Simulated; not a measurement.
Cu Kα1 powder pattern (kinematic, no thermal factors).
2θ (°) (relative intensity): 10.10 (20), 20.29 (6), 28.78 (5), 30.57 (11), 30.63 (4), 35.46 (100), 41.15 (48), 41.24 (23), 42.48 (3), 42.53 (2), 46.29 (3), 51.07 (2), 52.16 (4), 59.60 (16), 59.67 (31), 60.63 (1), 60.73 (3), 63.64 (1), 67.51 (1), 68.47 (3), 68.50 (2), 71.31 (29), 71.44 (14), 75.05 (16), 82.27 (1), 89.31 (5), 89.56 (3)

The pattern is computed from a structure relaxed with DFT PBE, scalar-relativistic, plane waves, PAW. No spin polarisation. Its elements are N, Ta, Ti.

Problem. Give the structure.

Solution. Ta$_{3}$TiN$_{4}$.
Space group P4/mmm (No. 123). a = 3.100 Å, b = 3.100 Å, c = 8.749 Å, α = 90.00°, β = 90.00°, γ = 90.00°
| atom | site | symmetry | x | y | z |
| --- | --- | --- | --- | --- | --- |
| Ti | 1b | 4/mmm | 0.0000 | 0.0000 | 0.5000 |
| Ta | 1a | 4/mmm | 0.0000 | 0.0000 | 0.0000 |
| Ta | 2h | 4mm | 0.5000 | 0.5000 | 0.2566 |
| N | 2g | 4mm | 0.0000 | 0.0000 | 0.7462 |
| N | 1c | 4/mmm | 0.5000 | 0.5000 | 0.0000 |
| N | 1d | 4/mmm | 0.5000 | 0.5000 | 0.5000 |

A pattern alone doesn't exclude other cells with like lines; this is the one computed.

Another cell of Ta3TiN4 relaxed alike, in P-6m2, lies 128 meV/atom lower, so this cell isn't the stable form at this level.

The cell was found from a structure generator's guess, not taken from experiment.

Wall-clock times with 8 atoms in the input, where recorded: PBE single point, 5 min; PBE cell relaxation (2 runs), 3.8 to 10 min each. They ran on one thread of AMD EPYC (Zen 3). Launch command: `dft run input.yaml --threads 1 --pin off --max-ram 2560MiB --backend cpu --events-out ev --progress --plain --runs-dir out`. This isn't a like-for-like benchmark. The hosts were shared, so the times are rough. The program was a development build.
